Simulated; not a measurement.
# Equation of state of hafnium, simple cubic

The calculation used DFT, PBE, plane waves (420 eV) with PAW, scalar-relativistic.

The cell is scaled uniformly from the relaxed one, with fractional coordinates and shape fixed. Energies are extrapolated to zero smearing, pressures are those at the given smearing. Magnetic state: spin not included.

| V (Å³/atom) | E − E₀ (meV/atom) | P (GPa) |
| --- | --- | --- |
| 21.851 | 92.2 | 11.59 |
| 22.844 | 37.1 | 6.96 |
| 23.837 | 8.0 | 3.15 |
| 24.830 | 0.1 | -0.03 |
| 25.823 | 10.1 | -2.68 |
| 26.817 | 34.9 | -4.91 |
| 27.810 | 72.4 | -6.78 |

Problem. Fit a third-order Birch-Murnaghan equation.

Solution. V₀ = 24.74 Å³/atom, B₀ = 73 GPa, B₀′ = 3.5.

Run times: 7 timed runs behind this (PBE equation of state) took 7 to 9.5 s of wall time each (median 8 s), on one thread (processor not recorded). The program was a development build.
